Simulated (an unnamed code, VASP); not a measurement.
## AlAs: VASP beside the unnamed code

File INCAR:

```
SYSTEM = AlAs
ALGO = Fast
EDIFF = 1E-6
ENCUT = 520
GGA = PS
ISIF = 2
ISMEAR = 0
LASPH = .TRUE.
LCHARG = .TRUE.
LELF = .TRUE.
LREAL = .FALSE.
LVHAR = .TRUE.
LWAVE = .FALSE.
NBANDS = 11
NELM = 100
PREC = Accurate
SIGMA = 0.05
```

The input KPOINTS:

```
k-points
0
G
  6 6 6
  0 0 0
```

The input POSCAR:

```
AlAs
1.0
    0.0000000000      2.6185040736      2.6185040736
    2.6185040736      0.0000000000      2.6185040736
    2.6185040736      2.6185040736      0.0000000000
Al As
1 1
Direct
    0.0000000000      0.0000000000      0.0000000000
    0.5000000000      0.5000000000      0.5000000000
```

Input for the unnamed code:

```yaml
crystal:
  lattice:
    - [0.0, 2.6185040736, 2.6185040736]
    - [2.6185040736, 0.0, 2.6185040736]
    - [2.6185040736, 2.6185040736, 0.0]
  atoms:
    - { symbol: Al, position: [0.0, 0.0, 0.0] }
    - { symbol: As, position: [0.5, 0.5, 0.5] }
basis:
  ecutwfc: 420
kpoints:
  mp_grid: { grid: [6, 6, 6] }
hamiltonian:
  xc: pbesol
scf:
  occupations: { method: gaussian, width: 0.05 }
output:
  forces: true
  stress: true
  eigenvalues: true
```

Measurements of this composition are mostly on another form, of space group No. 216.

Alike in both runs: task single point; functional PBEsol; k mesh 6 × 6 × 6; occupations gaussian, width 0.05 eV; no spin polarisation.

```csv
,VASP,unnamed code
version,VASP 6.6.1,unnamed code
potentials or method,"VASP PAW PBE potentials, release 64 (Al, As)","scalar-relativistic, plane waves, PAW"
plane-wave cutoff (eV),520,420
valence electrons in the cell,8,18
```

|  | VASP | unnamed code | unnamed code less VASP |
| --- | --- | --- | --- |
| gap on the k mesh at the Fermi level (eV) | none | none | - |
| pressure (GPa) | 1.5 | 1.1 | -0.35 |

A gap of «none» marks a metal or a gap that the smearing closes. With one functional, cell and mesh, what is left measures potentials, basis and numerics. The two sets of potentials don't hold the same shells in valence.

Caveats: the PAW data sets were made with another functional, which shifts forces and pressure a little (VASP).

Run times:

- unnamed code: 0.92 s of wall time on 1 thread (processor not recorded), started by `dft run input.yaml --threads 1 --pin off --max-ram 1228MiB --backend cpu --events-out ev --progress --plain --runs-dir out`.

Each run was timed once on a host shared with other jobs, which can slow it. A time includes anything else that the run computed. The unnamed code was a development build. These times show the scale of the cost.
